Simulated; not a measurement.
Crystal: GaF.

```
CELL_PARAMETERS angstrom
2.88766 0.00000 0.00000
0.00000 2.88766 0.00000
0.00000 0.00000 3.91613
ATOMIC_POSITIONS crystal
Ga 0.00000 0.00000 0.00000
F 0.50000 0.50000 0.50000
```

The cell was built by a generator and needn't be a form met in nature.

```yaml
Program: an electronic-structure code
Task: single point
Functional: PBE
Potentials_or_basis: all-electron LAPW, scalar-relativistic
Cutoff: 213 eV (chosen from the basis error)
Basis_error_allowed: 0.001 eV/atom
k_mesh: 9 × 9 × 7
Occupations: fermi-dirac, width 0.05 eV
Spin: no spin polarisation
```

On this cell: pressure -3.8 GPa; largest force under 0.003 eV/Å; band gap on the k mesh 0.32 eV, indirect (least direct gap 1.57 eV).

The same run follows on a disturbed copy (atoms moved at random, drawn with an rms of 0.05 Å):

```
Ga F
1.0
     2.88766    0.00000    0.00000
     0.00000    2.88766    0.00000
     0.00000    0.00000    3.91613
Ga F
1 1
Direct
  0.98601 0.01528 0.01043
  0.50466 0.50872 0.51368
```

**Question.** What does the disturbed cell give?

**Answer.** The energy moves by -0.9 meV/atom; pressure -3.8 GPa; largest force 0.064 eV/Å; band gap on the k mesh 0.32 eV, indirect (least direct gap 1.57 eV).

Forces on the atoms (eV/Å):
```
Ga  -0.052  0.018 -0.032
F    0.052 -0.018  0.032
```

Stress tensor (GPa, compression positive):
```
  1.35   0.01  -0.01
  0.01   1.35   0.00
 -0.01   0.00 -13.97
```

Caveats: an odd mesh through Γ misses points on the zone boundary, where band edges often lie.

Of two timed runs behind this (PBE single point; inputs of 2 atoms), the shorter took 22 s of wall time and the longer 2.1 min, on one thread of Intel Xeon at 2.5 GHz (Skylake/Cascade Lake). Launch command: `dft run input.yaml --threads 1 --pin off --max-ram 3072MiB --backend cpu --events-out ev --progress --plain --runs-dir out`. The hosts were shared with other jobs. The program was a development build.
